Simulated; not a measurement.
Y₃ScO₆ (R3m) at 3 levels of theory

One geometry, relaxed with PBE; plane waves with PAW potentials, scalar-relativistic. No spin polarisation. Gaps are the least over mesh and band path; pressure is positive in compression.

```
Y Sc O
1.0
     1.81710    1.04910   12.11293
    -1.81710    1.04910   12.11293
     0.00000   -2.09821   12.11293
Y Sc O
3 1 6
Direct
  0.59034 0.59034 0.59034
  0.33899 0.33899 0.33899
  0.17417 0.17417 0.17417
  0.75184 0.75184 0.75184
  0.69249 0.69249 0.69249
  0.52800 0.52800 0.52800
  0.41028 0.41028 0.41028
  0.24297 0.24297 0.24297
  0.96879 0.96879 0.96879
  0.80587 0.80587 0.80587
```

```tsv
level	cutoff (eV)	k mesh	gap (eV)	pressure (GPa)
PBE	420	6×6×6	2.98	0.0
r2SCAN	500	6×6×6	3.39	-2.5
LDA	420	6×6×6	2.87	-9.3
```

The cell was found from a structure generator's guess, not taken from experiment.

Cost: 4 of the runs behind this (inputs of 10 atoms) needed 21 to 91 s of wall time each, on 4 threads of Arm Neoverse V1. The hosts were shared, so the times are rough. The program was a development build.
